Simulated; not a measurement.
Computed with DFT PBE, scalar-relativistic, plane waves, PAW. All cells share a 420 eV cutoff and Γ-centred k meshes spaced about 0.3 Å⁻¹ or finer (0.25 for metals, 2π included). No spin polarisation.

All energies are static (0 K, no zero-point motion).

Two relaxed structures of CuRh₅:

A.

```yaml
crystal:
  lattice:
    - [4.67836, 0.00000, 0.00000]
    - [-2.33918, 4.05158, 0.00000]
    - [0.00000, 0.00000, 4.37864]
  atoms:
    - { symbol: Cu, position: [0.00000, 0.00000, 0.00000] }
    - { symbol: Rh, position: [0.33333, 0.66667, 0.00000] }
    - { symbol: Rh, position: [0.66667, 0.33333, 0.00000] }
    - { symbol: Rh, position: [0.32995, 0.00000, 0.50000] }
    - { symbol: Rh, position: [0.00000, 0.32995, 0.50000] }
    - { symbol: Rh, position: [0.67005, 0.67005, 0.50000] }
```

B.

```yaml
crystal:
  lattice:
    - [2.33773, -4.02433, 0.00000]
    - [2.33773, 4.02433, 0.00000]
    - [-1.56376, 0.00000, 4.39679]
  atoms:
    - { symbol: Cu, position: [0.00000, 0.00000, 0.00000] }
    - { symbol: Rh, position: [0.33271, 0.66729, 0.00000] }
    - { symbol: Rh, position: [0.66729, 0.33271, 0.00000] }
    - { symbol: Rh, position: [0.50000, 0.50000, 0.50000] }
    - { symbol: Rh, position: [0.16492, 0.83508, 0.50000] }
    - { symbol: Rh, position: [0.83508, 0.16492, 0.50000] }
```

Question: Which form is favoured at zero pressure, and by what margin per atom?

Answer: B is lower, by 34 meV/atom. A has Cu and Rh ordered on hcp sites, space group P-62m (No. 189), 13.8 Å³/atom and no gap on its mesh; B has Cu and Rh ordered on fcc sites, space group C2/m (No. 12), 13.8 Å³/atom and no gap. Even the lower one lies +0.05 eV/atom against the reference forms of the elements (uncorrected), so neither is stable at this level. In A, Cu is surrounded by 12 Rh at 2.68–2.70 Å; Rh on a site of symmetry -6 has 9 Rh at 2.69–2.70 Å and 3 Cu at 2.70 Å; Rh on a site of symmetry m2m is surrounded by 10 Rh at 2.67–2.71 Å and 2 Cu at 2.68 Å. In B, Cu has 12 Rh at 2.68–2.70 Å; around Rh on a site of symmetry 2 lie 3 Cu at 2.68–2.70 Å and 9 Rh at 2.69–2.70 Å; Rh on a site of symmetry 2/m has 10 Rh at 2.69–2.70 Å and 2 Cu at 2.69 Å; 1 more site not described. Both come from trial cells of a structure search, whose lowest cell (P-3m1, 13.8 Å³/atom) lies 37 meV/atom below the lower of the two.

Trial moments fell under 0.15 μB along the way in P-62m and C2/m; another start might hold them. Cells relaxed within their symmetry can be saddle points. Some candidate types were left out of the draw beforehand, so a known form may be missing.

Wall-clock times, where recorded: PBE single point (2 runs, 6 atoms), 84 s to 2.3 min each; PBE cell relaxation (3 runs, 6 to 12 atoms), 6.8 to 8.2 min each. They ran on one thread of Intel Xeon at 2.5 GHz (Skylake/Cascade Lake). Launch command: `dft run input.yaml --threads 1 --pin off --max-ram 2560MiB --backend cpu --events-out ev --progress --plain --runs-dir out`. Each time covers all that its run computed. The hosts were shared with other jobs. The program was a development build.
